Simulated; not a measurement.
# Ti₈C₅: ⁴⁹Ti nuclear quadrupole resonance

Cell: a Materials Project structure (computed, not necessarily an observed phase), ions relaxed with PBE at fixed cell.

Space group R-3m:H (No. 166); a = 6.1284, c = 14.8397 Å, γ = 120.00°.

```csv
site,Wyckoff,site symmetry,x,y,z
Ti1,18h,.m,0.8287,0.1713,0.4210
Ti7,6c,3m,0.0000,0.0000,0.2445
C9,9d,.2/m,0.8333,0.6667,0.1667
C12,3b,-3m,0.0000,0.0000,0.5000
C13,3a,-3m,0.0000,0.0000,0.0000
```

One atom of each set is listed; the run and its k-mesh use a cell of 13 atoms with edges of 6.08, 6.08, 6.08 Å.

Method: Kohn–Sham DFT, r2SCAN, plane waves and PAW (field gradients read without the response of the frozen cores, which leaves them typically 4 to 6 % off), scalar-relativistic, 500 eV cutoff, Γ-centred 7×7×7 k-points, Fermi–Dirac smearing 0.05 eV.

⁴⁹Ti: I = 7/2, Q = 247.0 mb (year-2017 value). Static lattice, zero field.

Sites with a gradient: Ti1 (6 atoms; 4 C at 2.10–2.16 Å); Ti7 (2 atoms; 3 C at 2.11 Å).

Question: The simulated spectrum has lines at 0.334, 0.669, 1.00, 2.01, 3.51, 5.35 MHz. Sort them into the sets that belong together, and say which site each set most likely comes from.

Answer: For I = 7/2 and η = 0 the lines are |C_Q|/14 times 1, 2 and 3; η shifts the lowest up most. Ti1: 2.01, 3.51, 5.35 MHz (|C_Q| = 25.0 MHz, η = 0.19). Ti7: 0.334, 0.669, 1.00 MHz (|C_Q| = 4.68 MHz, η = 0.00).

The sites follow from the calculation. An axis of threefold or higher order runs through Ti7, so V_zz lies along it and η is zero.

The run finds no gap above 0.1 eV (a metal, or nearly one), so the gradients can move by 10 % or more with the k-mesh.

Hardware: 1 thread of AMD EPYC 9R14 (Zen 4) (x86_64; 16 cores open to the job, memory cap 3.0 GiB, no GPU), a shared host with a load of 0.3 a core. Wall time 40 s, CPU time 40 s, peak memory 1.1 GiB.
